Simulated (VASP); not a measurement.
SnS$_{2}$ (CdCl2 (3R octahedral) bulk): gaps by functional in VASP

```
Sn S
1.0
     1.83073    1.05697    6.01760
    -1.83073    1.05697    6.01760
     0.00000   -2.11394    6.01760
Sn S
1 2
Direct
  0.00000 0.00000 0.00000
  0.25234 0.25234 0.25234
  0.74766 0.74766 0.74766
```

All runs share this cell. Band v is the last that the valence electrons fill when counted band by band, and c is the next. A negative gap between them is a band overlap, as in a metal.

```csv
level,gap (eV),least direct gap (eV),pressure (GPa)
PBE,1.11,1.30,2.9
LDA,0.92,1.11,-1.7
PBEsol,1.01,1.21,0.1
```

Time and hardware: 3 timed runs behind this (inputs of 3 atoms) took 3.8 to 4.1 min of wall time each, on one MPI rank of Intel Xeon Platinum 8488C. The hosts were shared with other jobs, which can slow a run.
